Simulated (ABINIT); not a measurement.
Here is an ABINIT 10.8.3 (patched build) calculation.

File run.abi:

```
pp_dirpath "./"
pseudos "Nb.GGA_PBE-JTH.xml, W.GGA_PBE-JTH.xml"

acell 2.80065031 2.8006503027 3.9932808 Angstrom
rprim
     1.0000000000     0.0000000000     0.0000000000
    -0.4999999995     0.8660254041     0.0000000000
     0.0000000000     0.0000000000     1.0000000000
ntypat 2
znucl 41 74
natom 2
typat 1 2
xred
     0.3333333300     0.6666666700     0.0000000000
     0.6666666700     0.3333333300     0.5000000000

ecut 16.0
pawecutdg 32.0
pawxcdev 0

kptopt 1
ngkpt 11 11 7
nshiftk 1
shiftk 0.0 0.0 0.0

ixc 11

nband 18
occopt 3
tsmear 0.05 eV

nstep 100
tolvrs 1.0e-9

iomode 3
prtwf 0
prteig 0
prtebands 0
prtden 1
prtvha 1
prtvclmb 1
prtpot 1
```

Potentials or basis: JTH PAW PBE v2.0.

The run is started by

```sh
$ abinit run.abi > log 2>&1
```

Task: Predict the pressure.

Result: 86.2 GPa.

Task: Predict the band gap on the k mesh.

Result: None (metal or under the smearing width).

Stress tensor (GPa, compression positive):
```
81.63  0.00  0.00
 0.00 81.63  0.00
 0.00  0.00 95.28
```

Caveat: the pressure on the cell as given is tens of GPa. The run has no spin-orbit coupling, so splittings on W are missing.

Time and hardware: the PBE single point behind this (2 atoms in its input) took 25 s on one thread of Arm Neoverse V1. The host was shared with other jobs.
